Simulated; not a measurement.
**BeS (NiAs type) under strain**

BeS built on the NiAs prototype, relaxed with r2SCAN in a PAW code. Space group P6_3/mmc (No. 194), hexagonal; a = 3.300 Å, c = 5.255 Å in the conventional setting, 12.39 Å³ an atom. Around Be lie 6 S at 2.31 Å; around S lie 6 Be at 2.31 Å.

The axes x, y and z are those of this cell:
```
Be S
1.0
     3.30024    0.00000    0.00000
    -1.65012    2.85809    0.00000
     0.00000    0.00000    5.25522
Be S
2 2
Cartesian
  0.0000 0.0000 0.0000
  0.0000 0.0000 2.6276
  0.0000 1.9054 1.3138
  1.6501 0.9527 3.9414
```

Unstrained: The PBE gap is indirect, 1.458 eV (Γ to K), below the direct gap of 3.449 eV at Γ. With r2SCAN the valence top lies at Γ and the conduction bottom at K, 1.807 eV higher; the smallest vertical gap, at Γ, is 4.041 eV. With HSE06 the valence top lies at Γ and the conduction bottom at K, 2.265 eV higher; the smallest vertical gap, at Γ, is 4.430 eV. Meshes: PBE 12×12×6, r2SCAN 12×12×6, HSE06 6×6×4. Strains are changes of length per length, and xy shears are angles. After each strain the atoms were relaxed again with r2SCAN within the symmetry that the strain leaves, so tilts or polar shifts that break it weren't tested; points keep the names that they have in the unstrained zone. Simulation only: spin-unpolarised, and no claim that this is the phase found in nature.

Changes of the least gap in eV (an overlap counts as a negative gap):
```csv
strain,volume change (%),space group,PBE,r2SCAN,HSE06,"energy rise, r2SCAN (meV/atom)"
"biaxial +5.26 % in x and y, z held",+10.8,P6_3/mmc,-0.229,-0.210,-0.246,56.8
"xy shear, engineering strain (angle) -3.08 %",0.0,P2_1/m,+0.023,+0.024,+0.025,1.7
```

Biaxial +5.26 % in x and y, z held. HSE06: the gap goes from 2.265 to 2.019 eV (-0.246 eV). Stress change with r2SCAN, compression positive: xx -12.50, yy -12.50, zz -3.37 GPa.

Xy shear, engineering strain (angle) -3.08 %. HSE06: the gap goes from 2.265 to 2.290 eV (+0.025 eV); the edges go from Γ → K to Γ → (1/3, 0.318, 0). Stress change with r2SCAN, compression positive: xx +0.15, yy +0.29, zz +0.07, xy +1.44 GPa.

The meshes of the hybrids are coarse, so their gaps aren't converged to the digits shown.

Cost: 12 timed runs behind this (inputs of 4 atoms) took 2.1 to 60 s of wall time each (median 9.5 s), on 2 to 4 threads of Arm Neoverse N1 or Arm Neoverse V1. Of these: PBE band structure, 2.3 s on 2 threads; PBE single point (2 runs), 2.1 to 6.3 s each on 4 threads; r2SCAN single point (3 runs), 4.6 to 14 s each on 2 to 4 threads; r2SCAN relaxation, 9.4 s on 2 threads; PBE relaxation, 9.6 s on 2 threads; HSE06 single point (3 runs), 36 to 60 s each on 2 to 4 threads. This isn't a like-for-like benchmark. The hosts were shared, so the times are rough. The program was a development build.
